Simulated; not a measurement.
# Is this Zn4Se3S stable against decomposition?

Level of theory: DFT PBE, scalar-relativistic, plane waves, PAW. All cells share a 420 eV cutoff and Γ-centred k meshes spaced at most about 0.3 Å⁻¹ (2π included). No spin polarisation.

Energies over the elements count from the elements' standard structures at the same level, with no fitted energy shifts.

Temperature and zero-point effects are left out. The reference forms of S and Se are held partly by dispersion forces, which this level lacks.

The competitors are the elements and 6 reference phases of this chemical system (from databases or known types: Zn2SeS, ZnS, ZnS2, ZnS3, ZnSe, ZnSe2), relaxed at the same level; other known phases may be missing.

The candidate was reached from: Se and S ordered on zinc blende sites.

```
Zn Se S
1.0
     4.00154    0.00000    0.00000
     0.00000    8.00889    0.00000
     0.00000    0.00000    5.65693
Zn Se S
4 3 1
Direct
  0.00000 0.74071 0.99347
  0.50000 0.50000 0.51769
  0.00000 0.25929 0.99347
  0.50000 0.00000 0.49475
  0.50000 0.74483 0.25012
  0.50000 0.25517 0.25012
  0.00000 0.00000 0.75089
  0.00000 0.50000 0.74947
```

Problem. Where does it stand against these competitors?

Solution. Too close to call. Its formation energy is -0.735 eV/atom. The lowest competing mixture at this composition is this:

```
phase      space group             source  share of atoms  ΔE_f (eV/atom)
  ZnS  F-43m (No. 216)                COD          0.2500          -0.822
 ZnSe  F-43m (No. 216)  Materials Project          0.7500          -0.713
```

The mixture lies at -0.740 eV/atom, and the candidate lies level with it within the noise. The candidate matches no cell in the subsets of the Crystallography Open Database and the Materials Project at hand.
